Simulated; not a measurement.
# SrAgSn, relaxation

Run with:

```bash
dft run input.yaml --threads 2 --pin off --max-ram 3584MiB --backend cpu --events-out ev --progress --plain --runs-dir out
```

input.yaml:

```yaml
crystal:
  lattice:
    - [4.88582155, -0.03340412, 0.0362885]
    - [-2.47183892, 4.17308206, -0.02642287]
    - [0.06310977, -0.01662533, 8.49098374]
  atoms:
    - { symbol: Sr, position: [0.02209, 0.991679, 0.009531] }
    - { symbol: Sr, position: [0.022479, 0.028091, 0.492074] }
    - { symbol: Ag, position: [0.348623, 0.671554, 0.252293] }
    - { symbol: Ag, position: [0.663742, 0.337696, 0.784128] }
    - { symbol: Sn, position: [0.342245, 0.692092, 0.770117] }
    - { symbol: Sn, position: [0.687698, 0.364407, 0.254653] }
kpoints:
  mp_grid: { grid: [4, 4, 2], shift: [0.5, 0.0, 0.0] }
magnetization:
  spin_polarized: false
scf:
  occupations: { method: fermi_dirac }
  lower_state_search: "off"
hamiltonian:
  pseudopotentials: { kind: paw }
  xc: r2scan
basis:
  ecutwfc: 500
  fft_grid_basis: typed
relax:
  max_steps: 60
  f_tol: 0.03
output:
  forces: true
  stress: true
  eigenvalues: true
  populations: true
  elf: true
  write_potential: true
  volumetric_format: npy
  dos:
    e_range: [-12, 8]
    de: 0.05
    projected: { site_lists: { Ag: [Ag], Sn: [Sn], Sr: [Sr] } }
  bader: false
checkpoint:
  read: saved_state
```

Origin of the cell: a known structure type with other elements, at an estimated volume, so it need not be a known compound.

The smearing width isn't typed, so it takes its default of 0.1 eV.

The saved state is a converged single point of the same cell.

Steps:

| step | ΔF (meV/atom) | max force component (eV/Å) | SCF iterations | step was |
| --- | --- | --- | --- | --- |
| 1 | 0.0 | 0.596 | 7 | accepted |
| 2 | -27.9 | 0.168 | 8 | accepted |
| 3 | -30.0 | 0.022 | 8 | accepted |
| 4 | -30.0 | 0.022 | 3 | accepted |

The starting structure.

Space group P1 (No. 1); the run's cell has a = 4.886 Å, b = 4.850 Å, c = 8.491 Å, α = 90.63°, β = 89.15°, γ = 121.03°. Shortest distances: Ag–Sn 2.69 Å, Ag–Sr 3.28 Å, Sn–Sr 3.30 Å.

After:

Space group P1 (No. 1); the run's cell has a = 4.886 Å, b = 4.850 Å, c = 8.491 Å, α = 90.63°, β = 89.15°, γ = 121.03°. Shortest distances: Ag–Sn 2.79 Å, Ag–Sr 3.46 Å, Sn–Sr 3.49 Å.

```
CELL_PARAMETERS angstrom
4.88582 -0.03340 0.03629
-2.47184 4.17308 -0.02642
0.06311 -0.01663 8.49098
ATOMIC_POSITIONS crystal
Sr 0.01420 0.01416 0.01039
Sr 0.01481 0.01421 0.51021
Ag 0.34797 0.67558 0.26112
Ag 0.68101 0.35303 0.76191
Sn 0.34825 0.68290 0.76067
Sn 0.68065 0.34565 0.25850
```

| Property | Result |
| --- | --- |
| Free energy lowered by | 30.0 meV/atom |
| Final pressure | -0.30 GPa |
| Relaxation steps listed | 4 |

Caveats: the SCF threshold is looser than advised for a stress; the k mesh is coarse if the cell is a metal.

It ran for 110 s on 2 threads of Arm Neoverse V1, on a shared host, peak memory 0.82 GiB, from a saved density.
